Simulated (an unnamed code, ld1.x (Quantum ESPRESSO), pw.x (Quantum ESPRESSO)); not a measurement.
## From atom to crystal: RRKJ potential for Br

Br, norm-conserving RRKJ (Kleinman–Bylander form), made with ld1.x (Quantum ESPRESSO) 7.5 (PBE, scalar-relativistic). Core [Ar] 3d10, reference 4s2 4p5. Waves: 4s (bound): rc 1.40 bohr; 4p (bound): rc 1.94 bohr; 4d channel at -0.1 Ry: rc 1.80 bohr. Local part: all-electron potential smoothed inside 1.25 bohr (lloc = -2). Core correction: none. rho0 = 0.005.

Atomic tests: cutoffs needed: 50 Ry and 80 Ry (the cutoffs (Ry, on a coarse ladder) from which the occupation-weighted sum of valence levels, in a spherical-Bessel basis at the reference potential, stays within 10 and 1 mRy of its value at 400 Ry); ghost test: no extra level below or beside the all-electron valence levels (s, p, d, f tested) (spherical-Bessel basis up to 400 Ry, 20 bohr box); largest excitation error: -6.9 meV (all-electron minus pseudo) for 4s2 4p2, out of 7 test configurations.

Crystal test: diamond Br in pw.x 7.5, no spin, 8³ k-points, Fermi–Dirac smearing 0.01 Ry, cutoffs 100/400 Ry. The reference is all-electron LAPW (unnamed code) with the same functional, mesh and smearing; V0 and B0 come from Birch–Murnaghan fits to the pressures at five volumes. Errors are pseudo minus all-electron; Δ is the rms difference of the E(V) curves that follow from these fits, minima aligned, over ±6 % about the mean V0. Mesh and smearing are coarse, so the numbers serve the comparison and aren't converged zero-temperature values; the lattice is a test structure that the element need not adopt.

| V (Å³/atom) | P all-electron (GPa) | P pseudo (GPa) |
| --- | --- | --- |
| 41.738 | 0.80 | 0.71 |
| 42.837 | 0.37 | 0.29 |
| 43.935 | 0.00 | -0.07 |
| 45.033 | -0.31 | -0.38 |
| 46.132 | -0.58 | -0.65 |

All-electron: a0 = 7.058 Å (V0 = 43.94 Å³/atom), B0 = 13.6 GPa.

Pseudopotential: mean pressure error (GPa): -0.08; a0 (Å): 7.044; a0 error (%): -0.19; B0 error (%): +1.3; Δ (meV/atom): 0.7.

At the middle volume, how do free energy and pressure move when the wave cutoff is lowered (ecutrho kept at four times it)?

```
cutoff (Ry)  shift of F (meV/atom)  shift of P (GPa)
         45                 +192.5             -0.97
         60                  +67.8             -0.85
         80                   +7.2             -0.20
```

Input at the middle volume:

```
&control
  calculation='scf', prefix='x', pseudo_dir='./', outdir='./tmp', tstress=.true., disk_io='none'
/
&system
  ibrav=0, nat=2, ntyp=1, ecutwfc=100, ecutrho=400, nbnd=15,
  occupations='smearing', smearing='fd', degauss=0.01
/
&electrons
  conv_thr=1e-09, mixing_beta=0.4, electron_maxstep=70
/
ATOMIC_SPECIES
Br 1.0 Br.UPF
CELL_PARAMETERS angstrom
  0.00000000 3.52860905 3.52860905
  3.52860905 0.00000000 3.52860905
  3.52860905 3.52860905 0.00000000
ATOMIC_POSITIONS crystal
Br 0.0000 0.0000 0.0000
Br 0.2500 0.2500 0.2500
K_POINTS automatic
8 8 8 0 0 0
```

```bash
pw.x < Br.scf.in > Br.scf.out
```

Lines of the output:

```
Message from routine setup:
     using ibrav=0 with symmetry is DISCOURAGED, use correct ibrav instead
     lattice parameter (alat)  =       9.4301  a.u.
     unit-cell volume          =     592.9762 (a.u.)^3
     number of electrons       =        14.00
     number of Kohn-Sham states=           15
     kinetic-energy cutoff     =     100.0000  Ry
     charge density cutoff     =     400.0000  Ry
     scf convergence threshold =      1.0E-09
     Exchange-correlation= PBE
     number of k points=    29  Fermi-Dirac smearing, width (Ry)=  0.0100
     iteration #  1     ecut=   100.00 Ry     beta= 0.40
     c_bands:  1 eigenvalues not converged
     total energy              =     -53.60240515 Ry
     estimated scf accuracy    <       0.00040387 Ry
     iteration #  2     ecut=   100.00 Ry     beta= 0.40
     total energy              =     -53.60245650 Ry
     estimated scf accuracy    <       0.00012541 Ry
     iteration #  3     ecut=   100.00 Ry     beta= 0.40
     total energy              =     -53.60246690 Ry
     estimated scf accuracy    <       0.00000394 Ry
     iteration #  4     ecut=   100.00 Ry     beta= 0.40
     total energy              =     -53.60246757 Ry
     estimated scf accuracy    <       0.00000009 Ry
     iteration #  5     ecut=   100.00 Ry     beta= 0.40
     total energy              =     -53.60246759 Ry
     estimated scf accuracy    <       0.00000002 Ry
     iteration #  6     ecut=   100.00 Ry     beta= 0.40
     the Fermi energy is    -0.0173 ev
!    total energy              =     -53.60246759 Ry
     estimated scf accuracy    <          1.1E-10 Ry
     smearing contrib. (-TS)   =      -0.01936252 Ry
     The total energy is F=E-TS. E is the sum of the following terms:
     one-electron contribution =     -15.22429499 Ry
     hartree contribution      =      11.45152087 Ry
     xc contribution           =     -10.22590392 Ry
     ewald contribution        =     -39.58442703 Ry
     convergence has been achieved in   6 iterations
          total   stress  (Ry/bohr**3)                   (kbar)     P=       -0.74
     Message from routine punch:
     Nothing written, as per user request (disk_io='none')
```

The run at the middle volume (29 k-points, 6 iterations) took about 46 s on one core of a shared host (Intel(R) Xeon(R) 6975P-C, 192 threads, 756 GiB, load 83).
